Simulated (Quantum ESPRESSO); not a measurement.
# Ta3Ge (Fm-3m) in Quantum ESPRESSO: projected density of states with PBE+D3(BJ)

Aim: the projected density of states of Ta3Ge with PBE+D3(BJ).

All numbers are computed with Quantum ESPRESSO 7.5; they aren't measurements. Logs are shortened: lines on timing, memory, paths and dates and some standing lists are left out, and cuts for length are marked.

### 1 The crystal as given

The structure is cubic, space group Fm-3m (No. 225). The conventional cell has a = 6.423 Å, b = 6.423 Å, c = 6.423 Å, α = 90.00°, β = 90.00°, γ = 90.00°. Around Ta (site symmetry -43m) lie 4 Ta at 2.78 Å and 4 Ge at 2.78 Å. Around Ta (site symmetry m-3m) lie 8 Ta at 2.78 Å. Around Ge (site symmetry m-3m) lie 8 Ta at 2.78 Å.

The cell was built by a generator and needn't be a form met in nature.

### 2 Projected density of states, PBE+D3(BJ)

pw.in reads:

```
&CONTROL
  calculation = 'scf'
  prefix = 'pwscf'
  outdir = './tmp'
  pseudo_dir = './pseudo'
  tprnfor = .true.
  tstress = .true.
  disk_io = 'low'
/
&SYSTEM
  ibrav = 0
  nat = 4
  ntyp = 2
  ecutwfc = 45
  ecutrho = 360
  nbnd = 36
  input_dft = 'pbe'
  occupations = 'smearing'
  smearing = 'mp'
  degauss = 0.00367493
  vdw_corr = 'grimme-d3'
  dftd3_version = 4
/
&ELECTRONS
  conv_thr = 8d-10
  electron_maxstep = 120
  mixing_beta = 0.5
/
ATOMIC_SPECIES
Ta   180.9479 ta_pbesol_v1.uspp.F.UPF
Ge    72.6300 ge_pbesol_v1.4.uspp.F.UPF
CELL_PARAMETERS bohr
   0.0000000000    6.0688948878    6.0688948878
   6.0688948878    0.0000000000    6.0688948878
   6.0688948878    6.0688948878    0.0000000000
ATOMIC_POSITIONS bohr
Ta     3.0344474439    3.0344474439    3.0344474439
Ta     9.1033423317    9.1033423317    9.1033423317
Ta     6.0688948878    6.0688948878    6.0688948878
Ge     0.0000000000    0.0000000000    0.0000000000
K_POINTS automatic
7 7 7 0 0 0
```

nscf.in reads:

```
&CONTROL
  calculation = 'nscf'
  prefix = 'pwscf'
  outdir = './tmp'
  pseudo_dir = './pseudo'
  disk_io = 'low'
/
&SYSTEM
  ibrav = 0
  nat = 4
  ntyp = 2
  ecutwfc = 45
  ecutrho = 360
  nbnd = 36
  input_dft = 'pbe'
  occupations = 'tetrahedra_opt'
  vdw_corr = 'grimme-d3'
  dftd3_version = 4
/
&ELECTRONS
  conv_thr = 1d-08
  electron_maxstep = 120
  mixing_beta = 0.5
/
ATOMIC_SPECIES
Ta   180.9479 ta_pbesol_v1.uspp.F.UPF
Ge    72.6300 ge_pbesol_v1.4.uspp.F.UPF
CELL_PARAMETERS bohr
   0.0000000000    6.0688948878    6.0688948878
   6.0688948878    0.0000000000    6.0688948878
   6.0688948878    6.0688948878    0.0000000000
ATOMIC_POSITIONS bohr
Ta     3.0344474439    3.0344474439    3.0344474439
Ta     9.1033423317    9.1033423317    9.1033423317
Ta     6.0688948878    6.0688948878    6.0688948878
Ge     0.0000000000    0.0000000000    0.0000000000
K_POINTS automatic
11 11 11 0 0 0
```

projwfc.in reads:

```
&PROJWFC
  prefix = 'pwscf'
  outdir = './tmp'
  filpdos = 'p'
  Emin = 4
  Emax = 29
  DeltaE = 0.05
/
```

Potentials or basis: GBRV 1.5 PBEsol.

Command:

```console
$ OMP_NUM_THREADS=1 pw.x -in pw.in > pw.out
$ OMP_NUM_THREADS=1 pw.x -in nscf.in > nscf.out
$ OMP_NUM_THREADS=1 projwfc.x -in projwfc.in > projwfc.out
```

pw.out:

```text
This program is part of the open-source Quantum ESPRESSO suite
     for quantum simulation of materials; please cite
         "P. Giannozzi et al., J. Phys.:Condens. Matter 21 395502 (2009);
         "P. Giannozzi et al., J. Phys.:Condens. Matter 29 465901 (2017);
         "P. Giannozzi et al., J. Chem. Phys. 152 154105 (2020);
     in publications or presentations arising from this work. More details at

     IMPORTANT: XC functional enforced from input :
     Exchange-correlation= PBE
                           (   1   4   3   4   0   0   0)
     Any further DFT definition will be discarded
     Please, verify this is what you really want

     Message from routine setup:
     using ibrav=0 with symmetry is DISCOURAGED, use correct ibrav instead

     G-vector sticks info
     --------------------
     sticks:   dense  smooth     PW     G-vecs:    dense   smooth      PW
     Sum        1813     913    271                51445    18149    2975

     Using Slab Decomposition

     bravais-lattice index     =            0
     lattice parameter (alat)  =       8.5827  a.u.
     unit-cell volume          =     447.0528 (a.u.)^3
     number of atoms/cell      =            4
     number of atomic types    =            2
     number of electrons       =        53.00
     number of Kohn-Sham states=           36
     kinetic-energy cutoff     =      45.0000  Ry
     charge density cutoff     =     360.0000  Ry
     scf convergence threshold =      8.0E-10
     mixing beta               =       0.5000
     number of iterations used =            8  plain     mixing
     Exchange-correlation= PBE
                           (   1   4   3   4   0   0   0)

     celldm(1)=   8.582713  celldm(2)=   0.000000  celldm(3)=   0.000000
     celldm(4)=   0.000000  celldm(5)=   0.000000  celldm(6)=   0.000000

     crystal axes: (cart. coord. in units of alat)
               a(1) = (   0.000000   0.707107   0.707107 )
               a(2) = (   0.707107   0.000000   0.707107 )
               a(3) = (   0.707107   0.707107   0.000000 )

     reciprocal axes: (cart. coord. in units 2 pi/alat)
               b(1) = ( -0.707107  0.707107  0.707107 )
               b(2) = (  0.707107 -0.707107  0.707107 )
               b(3) = (  0.707107  0.707107 -0.707107 )

     PseudoPot. # 1 for Ta read from file:
     ta_pbesol_v1.uspp.F.UPF
     Pseudo is Ultrasoft + core correction, Zval = 13.0
     Generated by new atomic code, or converted to UPF format
     Using radial grid of  921 points,  7 beta functions with:
                l(1) =   0
                l(2) =   0
                l(3) =   1
                l(4) =   1
                l(5) =   2
                l(6) =   2
                l(7) =   3
     Q(r) pseudized with  6 coefficients,  rinner =    1.300   1.300   1.300
                                                       1.300   1.300   1.300
                                                       1.300

     PseudoPot. # 2 for Ge read from file:
     ge_pbesol_v1.4.uspp.F.UPF
     Pseudo is Ultrasoft + core correction, Zval = 14.0
     Generated by new atomic code, or converted to UPF format
     Using radial grid of  873 points,  6 beta functions with:
                l(1) =   0
                l(2) =   0
                l(3) =   1
                l(4) =   1
                l(5) =   2
                l(6) =   2
     Q(r) pseudized with  8 coefficients,  rinner =    1.400   1.400   1.400
                                                       1.400   1.400

     atomic species   valence    mass     pseudopotential
     Ta               13.00   180.94790     Ta( 1.00)
     Ge               14.00    72.63000     Ge( 1.00)

     48 Sym. Ops., with inversion, found

   Cartesian axes

     site n.     atom                  positions (alat units)
         1        Ta     tau(   1) = (   0.3535534   0.3535534   0.3535534  )
         2        Ta     tau(   2) = (   1.0606602   1.0606602   1.0606602  )
         3        Ta     tau(   3) = (   0.7071068   0.7071068   0.7071068  )
         4        Ge     tau(   4) = (   0.0000000   0.0000000   0.0000000  )

     --------------------------------------------
     DFT-D3 Dispersion Correction (3-body terms):
     --------------------------------------------
       Reference C6 values for interpolation:

         atom   Coordination number   C6
         Ge         0.000           727.09
         Ge         0.943           633.70
         Ge         1.945           573.31
         Ge         2.919           459.90
         Ge         3.897           360.58
         Ta         0.000          2327.65
         Ta         1.946          1319.50
         Ta         2.899           917.54

       Values used:

         atom   Coordination number  R0_AB[au]  C6      C8
         Ta        12.837            3.872    917.54 163439.10
         Ta        12.837            3.872    917.54 163439.10
         Ta        11.215            3.872    917.54 163439.10
         Ge        10.361            3.649    360.58  33210.59

         Molecular C6 ( Ry / a.u.^6 ) =     12056.83

     number of k points=    20  Methfessel-Paxton smearing, width (Ry)=  0.0037
                       cart. coord. in units 2pi/alat
        k(    1) = (   0.0000000   0.0000000   0.0000000), wk =   0.0058309
        k(    2) = (   0.1010153   0.1010153  -0.1010153), wk =   0.0466472
        k(    3) = (   0.2020305   0.2020305  -0.2020305), wk =   0.0466472
        k(    4) = (   0.3030458   0.3030458  -0.3030458), wk =   0.0466472
        k(    5) = (   0.2020305  -0.0000000   0.0000000), wk =   0.0349854
        k(    6) = (   0.3030458   0.1010153  -0.1010153), wk =   0.1399417
[... 12 lines left out ...]
        k(   19) = (  -0.1010153  -0.5050763   0.7071068), wk =   0.1399417
        k(   20) = (  -0.0000000  -0.4040610   0.6060915), wk =   0.1399417

     Dense  grid:    51445 G-vectors     FFT dimensions: (  54,  54,  54)

     Smooth grid:    18149 G-vectors     FFT dimensions: (  40,  40,  40)

     Initial potential from superposition of free atoms

     starting charge      52.9961, renormalised to      53.0000

     negative rho (up, down):  2.804E-01 0.000E+00
     Starting wfcs are   48 randomized atomic wfcs

     Self-consistent Calculation

     iteration #  1     ecut=    45.00 Ry     beta= 0.50
     Davidson diagonalization with overlap
     ethr =  1.00E-02,  avg # of iterations =  2.2

     Threshold (ethr) on eigenvalues was too large:
     Diagonalizing with lowered threshold

     Davidson diagonalization with overlap
     ethr =  1.90E-04,  avg # of iterations =  2.6

     negative rho (up, down):  2.876E-01 0.000E+00
[... 76 lines left out ...]
     iteration # 10     ecut=    45.00 Ry     beta= 0.50
     Davidson diagonalization with overlap
     ethr =  5.95E-12,  avg # of iterations =  2.5

     negative rho (up, down):  2.960E-01 0.000E+00

     End of self-consistent calculation

          k = 0.0000 0.0000 0.0000 (  2229 PWs)   bands (ev):

   -48.7532 -48.7004 -48.2035 -15.3291 -15.3291 -15.3291 -15.3216 -15.3216
   -15.3216 -14.5272 -14.5272 -14.5272  -5.8286  -5.8286  -5.8286  -5.8151
    -5.8151   7.6547  14.9622  14.9622  14.9622  15.3293  15.3293  18.1863
    18.1863  18.1863  18.2424  21.9233  21.9233  21.9233  23.2984  23.2984
    23.9360  23.9360  23.9466  23.9466
[... 19 lines left out ...]
   -48.7262 -48.7144 -48.2173 -15.4804 -15.4804 -15.4258 -15.2141 -15.2141
   -15.1980 -14.5739 -14.4817 -14.4817  -5.8370  -5.8309  -5.8309  -5.8125
    -5.8125   9.2497  12.6899  14.7336  14.7336  16.7869  17.2320  17.2320
    18.0963  18.0963  18.7250  19.5971  19.5971  21.9961  22.2015  22.2015
    23.0090  23.0090  23.5703  26.8675

          k = 0.2020-0.0000 0.0000 (  2257 PWs)   bands (ev):

   -48.7477 -48.7025 -48.2071 -15.4569 -15.4569 -15.3369 -15.2701 -15.2107
   -15.2107 -14.5794 -14.5085 -14.5085  -5.8304  -5.8294  -5.8294  -5.8148
    -5.8143   7.9961  13.7636  15.1762  15.1762  15.5616  15.9489  17.4799
    18.2020  18.2020  19.5019  20.9498  20.9498  21.3976  22.6515  23.1309
    23.4798  23.9000  23.9470  25.1187
[... 35 lines left out ...]
   -48.7428 -48.7047 -48.2100 -15.4751 -15.4597 -15.3915 -15.2754 -15.1864
   -15.1620 -14.5837 -14.5114 -14.4970  -5.8322  -5.8303  -5.8295  -5.8142
    -5.8137   8.2997  13.6261  14.4855  15.3130  15.8886  16.6723  17.1916
    17.7913  18.1184  19.9600  20.4877  20.8536  20.9241  22.6984  23.1908
    23.4967  23.8282  24.1603  24.6890

          k = 0.4041-0.0000 0.0000 (  2285 PWs)   bands (ev):

   -48.7351 -48.7073 -48.2153 -15.5760 -15.5760 -15.3599 -15.1520 -15.1254
   -15.1254 -14.6886 -14.4701 -14.4701  -5.8347  -5.8311  -5.8311  -5.8139
    -5.8134   8.8091  12.7133  15.7274  15.7274  15.9921  16.2280  16.3809
    18.1073  18.1073  20.0245  20.0245  20.5167  21.1757  21.3611  22.7819
    23.4294  23.8208  24.2236  25.0358
[... 11 lines left out ...]
   -48.7202 -48.7160 -48.2219 -15.5884 -15.5862 -15.3647 -15.2671 -15.1252
   -15.0712 -14.5919 -14.4926 -14.4584  -5.8368  -5.8341  -5.8319  -5.8132
    -5.8126   9.4813  13.2139  14.0751  15.4074  15.7345  17.0802  17.3473
    18.0654  18.5196  19.1630  19.2569  20.0026  20.9165  21.4226  22.5752
    23.0956  23.6252  23.8768  24.3070

          k = 0.0000-0.4041 0.4041 (  2285 PWs)   bands (ev):

   -48.7236 -48.7143 -48.2201 -15.5573 -15.5309 -15.4042 -15.2729 -15.1698
   -15.0749 -14.5485 -14.5143 -14.4742  -5.8355  -5.8345  -5.8313  -5.8132
    -5.8123   9.3496  13.2525  14.2561  14.9031  15.9206  17.2133  17.6618
    17.9903  18.4600  18.8229  19.2685  19.8493  20.6586  22.3615  23.2517
    23.4709  23.5975  23.9404  24.4301

          k = 0.6061-0.0000 0.0000 (  2293 PWs)   bands (ev):

   -48.7247 -48.7112 -48.2222 -15.6469 -15.6469 -15.3836 -15.0775 -15.0775
   -15.0551 -14.7680 -14.4434 -14.4434  -5.8384  -5.8325  -5.8325  -5.8136
    -5.8133   9.4060  12.7771  14.9732  15.5374  16.3363  16.3363  17.1300
    17.6688  17.6688  19.7136  20.0121  20.0121  20.9024  21.8070  22.7544
    23.3961  23.6504  23.6504  23.7586

          k =-0.0000-0.6061 0.6061 (  2276 PWs)   bands (ev):

   -48.7221 -48.7129 -48.2232 -15.6404 -15.6390 -15.3771 -15.1567 -15.0839
   -15.0437 -14.7023 -14.4546 -14.4441  -5.8383  -5.8333  -5.8325  -5.8136
    -5.8130   9.4957  13.0868  14.4804  15.2836  16.1102  16.8359  17.1706
    17.7324  17.9165  19.5187  19.7362  20.3393  21.1665  21.1669  22.4019
    23.3753  23.4941  23.6429  23.7294

          k = 0.4041 0.2020 0.0000 (  2281 PWs)   bands (ev):

   -48.7316 -48.7095 -48.2168 -15.5719 -15.5172 -15.4047 -15.1904 -15.1745
   -15.1035 -14.6273 -14.4790 -14.4768  -5.8352  -5.8322  -5.8309  -5.8135
    -5.8129   8.9938  12.9121  15.0021  15.1019  16.2037  16.6812  17.1925
    17.7077  18.2220  19.1932  19.8441  20.8415  20.8782  21.9902  23.2845
    23.3836  23.6108  23.8373  24.7785
[... 19 lines left out ...]
   -48.7182 -48.7171 -48.2229 -15.6563 -15.4966 -15.3678 -15.3482 -15.0804
   -15.0553 -14.5683 -14.5212 -14.4501  -5.8361  -5.8351  -5.8323  -5.8135
    -5.8124   9.5270  13.6092  13.7349  15.3461  15.6352  17.2473  17.4249
    17.8939  18.6897  18.9759  19.2000  20.2365  21.0820  21.5154  22.0767
    22.3277  23.6675  23.6983  24.8476

     the Fermi energy is    19.1285 ev

!    total energy              =    -640.13274729 Ry
     estimated scf accuracy    <          3.2E-11 Ry
     smearing contrib. (-TS)   =       0.00004123 Ry
     internal energy E=F+TS    =    -640.13278852 Ry

     The total energy is F=E-TS. E is the sum of the following terms:
     one-electron contribution =    -141.72941212 Ry
     hartree contribution      =     108.79134625 Ry
     xc contribution           =    -185.69257798 Ry
     ewald contribution        =    -421.33442082 Ry
     DFT-D3 Dispersion         =      -0.16772385 Ry

     convergence has been achieved in  10 iterations

     negative rho (up, down):  2.960E-01 0.000E+00

     Forces acting on atoms (cartesian axes, Ry/au):

     atom    1 type  1   force =     0.00000000    0.00000000    0.00000000
     atom    2 type  1   force =     0.00000000    0.00000000    0.00000000
     atom    3 type  1   force =     0.00000000    0.00000000   -0.00000000
     atom    4 type  2   force =     0.00000000    0.00000000   -0.00000000

     Total force =     0.000000     Total SCF correction =     0.000000

     Computing stress (Cartesian axis) and pressure

     negative rho (up, down):  2.960E-01 0.000E+00
          total   stress  (Ry/bohr**3)                   (kbar)     P=       37.21
   0.00025294  -0.00000000  -0.00000000           37.21       -0.00       -0.00
  -0.00000000   0.00025294   0.00000000           -0.00       37.21        0.00
  -0.00000000   0.00000000   0.00025294           -0.00        0.00       37.21

=------------------------------------------------------------------------------=
   JOB DONE.
=------------------------------------------------------------------------------=
```

It took 1.8 min on 1 thread of Intel Xeon Platinum 8375C at 2.90GHz (Ice Lake), shared host; peak memory 0.4 GiB.

Results:

- Free energy: -8709.4497 eV
- Pressure: 3.7 GPa
- Band gap on the k mesh: none (metal or under the smearing width)
- Loewdin charges: Ta -0.25, -0.28; Ge +0.81 e

States per cell in windows of 1 eV (zero at the Fermi level; states under -8 eV left out):
```
from (eV)  total  Ta#1 d wfc3  Ta#2 d wfc3  Ta#3 d wfc3  Ge#4 p wfc3  Ta#1 p wfc5  Ta#2 p wfc5
     -8.0   0.00         0.00         0.00         0.00         0.00         0.00         0.00
     -7.0   0.97         0.10         0.10         0.07         0.24         0.06         0.06
     -6.0   1.20         0.14         0.14         0.10         0.30         0.06         0.06
     -5.0   2.29         0.39         0.39         0.44         0.64         0.07         0.07
     -4.0   2.43         0.51         0.51         0.34         0.51         0.14         0.14
     -3.0   2.56         0.70         0.70         0.57         0.21         0.07         0.07
     -2.0   4.22         1.05         1.05         1.54         0.18         0.12         0.12
     -1.0   2.88         0.81         0.81         0.70         0.08         0.11         0.11
      0.0   3.28         1.18         1.18         0.24         0.07         0.08         0.08
      1.0   2.91         0.71         0.71         0.68         0.08         0.08         0.08
      2.0   2.12         0.42         0.42         0.86         0.12         0.04         0.04
      3.0   3.06         0.58         0.58         1.29         0.35         0.04         0.04
      4.0   4.80         1.41         1.41         1.06         0.42         0.08         0.08
      5.0   2.43         0.49         0.49         0.55         0.22         0.15         0.15
      6.0   0.30         0.05         0.05         0.05         0.04         0.03         0.03
```

Caveat: the potentials were made for another functional, which shifts forces and pressure; pairwise dispersion overbinds metals, which lowers pressure and volume. Spin-orbit coupling is left out, which matters for the levels of Ta.
